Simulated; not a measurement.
# Notes on Th2TeN2

```
CELL_PARAMETERS angstrom
-0.05996 4.06973 -0.07710
4.13194 -0.05996 0.09276
1.88856 2.12744 -6.49025
ATOMIC_POSITIONS crystal
Th 0.32088 0.35761 0.31285
Th 0.66221 0.66153 0.68465
Te 0.01332 0.98240 0.00234
N 0.25569 0.79061 0.50264
N 0.77537 0.23772 0.50126
```

The numbers come from plane-wave PAW DFT: PBE, no spin polarisation, 420 eV, 5×5×3 Γ-centred k points, gaussian occupations (width 0.1847 eV). Nothing was relaxed.

Q: Where is the largest force?

A: The largest is on Th1: 1.95 eV/Å, components (-0.52, 1.33, -1.32). It makes 101° with the line to a nearest neighbour, N5 at 2.17 Å.

Q: Metal or insulator? Give the gap.

A: The gap on the k mesh is 1.35 eV; the mesh may miss the band edges, so the true gap of this level can be smaller.

Q: What is the formation energy?

A: -1.69 eV an atom against the elements' usual phases (free molecules for gases, crystals otherwise, with no correction for O₂ or N₂), so it is bound against them; other compounds may still compete. Relaxing would lower it.

Q: How is the charge shared?

A: Bader charges in e: Th +2.22, Te -1.18, N -1.63. In the mean Th gives up most and N takes most.

Q: Is the cell too large or too small?

A: The pressure is -0.8 GPa (compression positive), so with the atoms held at these fractions the cell would first shrink; the forces are large, so a full relaxation may end otherwise. The principal stresses -6.5, -0.2, 4.3 GPa differ, so its shape would change too.

Q: Which orbitals make up the band edges?

A: Within 0.7 eV of the edges, the states project mainly on N p (50 %), Te p (25 %) and Th f (16 %) below the gap and on Th d (52 %) and Th f (27 %) above it.

Origin: a strained cell with displaced atoms, so it need not be a known compound. Caveats: an odd or shifted mesh can miss the band edges, so this level's true gap may be smaller; no spin-orbit coupling, which can shift this gap by tenths of an eV; atoms or cell far from equilibrium; wide smearing.

Timing: the run behind this (5 atoms in its input) took 47 s (wall time) on 2 threads (processor not recorded). The program was a development build.
